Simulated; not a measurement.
input.yaml

```yaml
crystal:
  lattice:
    - [0.0, 2.5016614408, 2.5016614408]
    - [2.5016614408, 0.0, 2.5016614408]
    - [2.5016614408, 2.5016614408, 0.0]
  atoms:
    - { symbol: Co, position: [0.125, 0.125, 0.125], spin: -1.659 }
    - { symbol: Co, position: [0.875, 0.875, 0.875], spin: -1.659 }
hamiltonian:
  xc: pbe
  pseudopotentials:
    kind: paw
    paw:
      Co: "pseudopotentials/Co.paw"
basis:
  ecutwfc: 420
  fft_grid_basis: typed
kpoints:
  mp_grid: { grid: [12, 12, 12], shift: [0, 0, 0] }
magnetization:
  spin_polarized: true
scf:
  occupations: { method: fermi_dirac, width: 0.05 }
  lower_state_search: "off"
output:
  stress: true
```

Terminal output

```
Engine: dft, x86_64-unknown-linux-gnu
Pseudopotentials: kind: paw
Pseudopotential: Co, paw, valence charge 17, recommended cutoff 420 eV (normal) 
Functional definition: PBE
  parameter kappa = 0.804
  parameter beta = 0.06672455060314922
  exchange = pbe_x(kappa = kappa, mu = beta*pi^2/3)
  correlation = pbe_c(beta = beta)
Crystal: 2 atoms, lattice volume = 31.312 Å³
Basis set: ecut = 420 eV, 609 PW (Γ)
Bands: 23, of which v1, the nominal top of the filled ones, is band 17 counted from 1 (16 counted from 0)
Symmetry: 48 space group operations
Space group: Fd-3m (ITA 227), of the structure as read, at distance tolerance 3.2e-5 Å
Magnetic group: BNS 227.128 (UNI 1630), of the structure as read, at distance tolerance 3.2e-5 Å
k-points: 72 of 1728
Non-local potential: Co, projectors of the file, l = 0: 3, l = 1: 2, l = 2: 3, l = 3: 1
PAW form: soft (Blöchl's): semilocal exchange-correlation on the pseudo side does not see the compensation charge
PAW one-centre angular grid: Co, 590 points (default); XC on 64 Gauss nodes
Initial density: superposition of atomic densities (chi_scale 0.1, normalization cell)
Starting moments: Σ|m| = 3.318 μB on 2 of 2 sites
Initial wavefunctions: pseudopotential atomic-orbital guess
Functional: x = pbe(κ = 0.804, μ = 0.2195149727645171), c = pbe(β = 0.06672455060314922)
SCF iter   1: F=—  HF=-10249.904179 eV  |F-HF|=—  |Δ(HF+E_count)|=         —  Δρ=6.00e-2 (↑2.77e-2 ↓6.00e-2)  dr2=1.79e0  dr2_m=1.98e-1  M=-3.143 μB ∫|m|=3.156 μB  β_m=1.00  ethr=3.10e-3  ⟨swp⟩=5.5  Hψ=12944  notcnv=0
spin=Collinear: Kerker preconditioning applied to the charge; magnetization (m = ρ↑ − ρ↓) channel mixes plain (no charge-response kernel on spin).
SCF iter   2: F=—  HF=-10249.710304 eV  |F-HF|=—  |Δ(HF+E_count)|=   1.94e-1  Δρ=1.81e-2 (↑1.74e-2 ↓1.81e-2)  dr2=4.07e-1  dr2_m=1.37e-2  M=-3.112 μB ∫|m|=3.220 μB  β_m=1.00  ethr=3.10e-3  ⟨swp⟩=2.9  Hψ=6901  notcnv=0  defer=46
SCF iter   3: F=—  HF=-10249.675770 eV  |F-HF|=—  |Δ(HF+E_count)|=   3.45e-2  Δρ=1.31e-2 (↑1.24e-2 ↓1.31e-2)  dr2=2.16e-1  dr2_m=6.51e-3  M=-3.157 μB ∫|m|=3.298 μB  β_m=1.00  ethr=1.20e-3  ⟨swp⟩=1.5  Hψ=3536  notcnv=0  defer=46
SCF iter   4: F=—  HF=-10249.616370 eV  |F-HF|=—  |Δ(HF+E_count)|=   5.94e-2  Δρ=7.86e-3 (↑7.86e-3 ↓3.65e-3)  dr2=1.15e-2  dr2_m=5.93e-3  M=-3.219 μB ∫|m|=3.371 μB  β_m=1.00  ethr=6.37e-4  ⟨swp⟩=2.6  Hψ=5352  notcnv=0  defer=46
SCF iter   5: F=—  HF=-10249.640715 eV  |F-HF|=—  |Δ(HF+E_count)|=   2.43e-2  Δρ=5.95e-3 (↑5.95e-3 ↓2.82e-3)  dr2=7.00e-3  dr2_m=3.39e-3  M=-3.267 μB ∫|m|=3.426 μB  β_m=1.00  ethr=3.39e-5  ⟨swp⟩=2.3  Hψ=6247  notcnv=0  defer=46
SCF iter   6: F=—  HF=-10249.661722 eV  |F-HF|=—  |Δ(HF+E_count)|=   2.10e-2  Δρ=3.00e-3 (↑3.00e-3 ↓2.25e-3)  dr2=3.35e-4  dr2_m=1.88e-3  M=-3.300 μB ∫|m|=3.465 μB  β_m=1.00  ethr=2.06e-5  ⟨swp⟩=2.0  Hψ=6482  notcnv=0  defer=46
SCF iter   7: F=—  HF=-10249.671366 eV  |F-HF|=—  |Δ(HF+E_count)|=   9.64e-3  Δρ=2.30e-3 (↑2.03e-3 ↓2.30e-3)  dr2=7.05e-5  dr2_m=1.29e-3  M=-3.328 μB ∫|m|=3.498 μB  β_m=1.00  ethr=9.86e-7  ⟨swp⟩=2.0  Hψ=5712  notcnv=0  defer=46
SCF iter   8: F=—  HF=-10249.678911 eV  |F-HF|=—  |Δ(HF+E_count)|=   7.54e-3  Δρ=2.21e-3 (↑1.00e-3 ↓2.21e-3)  dr2=3.13e-4  dr2_m=7.31e-4  M=-3.349 μB ∫|m|=3.523 μB  β_m=0.30  ethr=2.07e-7  ⟨swp⟩=2.9  Hψ=7322  notcnv=0  defer=46
Mixer restart at iter 8: flushing history
spin-set hold released at iteration 8 (site moments contracting): the magnetisation degrees of freedom join the quasi-Newton model from the next iteration; the mixer history was flushed
SCF iter   9: F=—  HF=-10249.684753 eV  |F-HF|=—  |Δ(HF+E_count)|=   5.84e-3  Δρ=2.70e-3 (↑1.90e-3 ↓2.70e-3)  dr2=1.38e-4  dr2_m=1.51e-3  M=-3.364 μB ∫|m|=3.541 μB  β_m=0.48  ethr=2.07e-7  ⟨swp⟩=2.0  Hψ=5729  notcnv=0  defer=46
SCF iter  10: F=—  HF=-10249.691987 eV  |F-HF|=—  |Δ(HF+E_count)|=   7.23e-3  Δρ=2.17e-3 (↑2.17e-3 ↓1.83e-3)  dr2=3.58e-5  dr2_m=1.15e-3  M=-3.407 μB ∫|m|=3.595 μB  β_m=0.79  ethr=2.07e-7  ⟨swp⟩=2.4  Hψ=5920  notcnv=0  defer=46
SCF iter  11: F=—  HF=-10249.692401 eV  |F-HF|=—  |Δ(HF+E_count)|=   4.14e-4  Δρ=5.70e-4 (↑3.28e-4 ↓5.70e-4)  dr2=1.04e-4  dr2_m=4.42e-6  M=-3.421 μB ∫|m|=3.616 μB  β_m=0.62  ethr=1.05e-7  ⟨swp⟩=2.1  Hψ=5690  notcnv=0  defer=46
SCF iter  12: F=—  HF=-10249.692387 eV  |F-HF|=—  |Δ(HF+E_count)|=   1.37e-5  Δρ=2.03e-4 (↑2.03e-4 ↓1.26e-4)  dr2=2.70e-5  dr2_m=8.04e-7  M=-3.422 μB ∫|m|=3.617 μB  β_m=0.53  ethr=1.05e-7  ⟨swp⟩=2.0  Hψ=5760  notcnv=0  defer=46
SCF iter  13: F=—  HF=-10249.692383 eV  |F-HF|=—  |Δ(HF+E_count)|=   4.01e-6  Δρ=4.21e-5 (↑4.20e-5 ↓4.21e-5)  dr2=2.26e-6  dr2_m=2.04e-7  M=-3.421 μB ∫|m|=3.617 μB  β_m=0.76  ethr=7.93e-8  ⟨swp⟩=2.3  Hψ=4233  notcnv=0  defer=46
SCF iter  14: F=—  HF=-10249.692384 eV  |F-HF|=—  |Δ(HF+E_count)|=   7.95e-7  Δρ=2.16e-5 (↑1.80e-5 ↓2.16e-5)  dr2=2.73e-7  dr2_m=9.96e-9  M=-3.421 μB ∫|m|=3.617 μB  β_m=0.78  ethr=6.63e-9  ⟨swp⟩=2.1  Hψ=4455  notcnv=0  defer=46
iter 15 met the thresholds in force, and the SCF goes on: an eigenvalue changes by 0.93 meV, over its tolerance of 0.50 meV (output.eigenvalues, Limitations)
SCF iter  15: F=-10249.692384 eV  HF=-10249.692384 eV  |F-HF|=3.60e-8  |Δ(HF+E_count)|=   2.48e-8  Δρ=9.27e-6 (↑9.27e-6 ↓7.07e-6)  dr2=9.04e-8  dr2_m=6.69e-10  M=-3.421 μB ∫|m|=3.617 μB  β_m=0.89  ethr=2.94e-10  ⟨swp⟩=4.0  Hψ=9921  notcnv=0
SCF iter  16: F=-10249.692384 eV  HF=-10249.692384 eV  |F-HF|=6.55e-11  |Δ(HF+E_count)|=   2.91e-9  Δρ=2.06e-6 (↑1.51e-6 ↓2.06e-6)  dr2=3.82e-9  dr2_m=3.85e-10  M=-3.421 μB ∫|m|=3.617 μB  ethr=2.66e-10  ⟨swp⟩=2.3  Hψ=9346  notcnv=0
SCF 1 converged in 16 iterations: F = -10249.692384 eV  dr2 = 3.82e-9
SCF converged after 16 iterations
an eigenvalue changed by more than its tolerance at an iteration that met the thresholds in force, so the SCF went on 1 time: the last check found none over its tolerance
Magnetization: -3.4211 μB (15.2894 up, 18.7106 down)
Absolute magnetization: 3.6189 μB (∫|ρ↑−ρ↓|, with the PAW one-centre terms)
Spin contamination: 0.0603 ħ² per cell (⟨S²⟩ above its minimum at these occupations)
Per-site moments (μB) at R_I (Å): [(-1.7148460546468105, 0.8936822232528219), (-1.7148460546468112, 0.8936822232528219)]
Free energy (F): -10249.692384 eV
Harris-Foulkes:  -10249.692384 eV  (|F-HF|=6.55e-11)
Internal energy: -10249.675871 eV  (E = F + TS)
E sigma→0 (E₀):  -10249.684128 eV
Entropy (-TS):   -0.016513 eV (-8.256 meV/atom)
Fermi energy:    11.551394 eV
--- Per-component energies (eV) ---
  E_band       = -722.241491
  E_kinetic    = 909.696717
  E_local      = -7335.244629  (includes V_loc(G=0)·N_el)
  E_nonlocal   = 917.817288
  E_hartree    = 3093.037708
  E_xc         = -315.138846
  E_vxc        = -406.410748  (∫ρ·V_xc dr)
  E_paw        = -3039.392514  (= ΣΔE_a)
  E_vpaw       = -994.179502  (= ΣTr[D̂ρ^β])
  E_aug_tail   = 0.000167  (compensation charges beyond the density's cutoff)
  E_ewald      = -4480.451763
  E_smearing   = -0.016513  (= −TS)
  E_closure    = 0.000000  (closes the sum)
  Σ components = -10249.692384   (vs F -10249.692384, Δ=0.00e0)
--- Stress (GPa, compression-positive) ---
        5.132933       0.000000       0.000000
        0.000000       5.132933      -0.000000
        0.000000       0.000000       5.132933
  P = ⅓ Tr σ = 5.1329 GPa (51.329 kbar)
```

Launched by

```sh
dft run input.yaml --threads 1 --pin off --max-ram 3584MiB --backend cpu --events-out ev --progress --plain --runs-dir out
```

On 1 thread of Intel(R) Xeon(R) Platinum 8259CL CPU @ 2.50GHz (Skylake/Cascade Lake) (shared host) this took about 13 s of wall time and 13 s of CPU time.
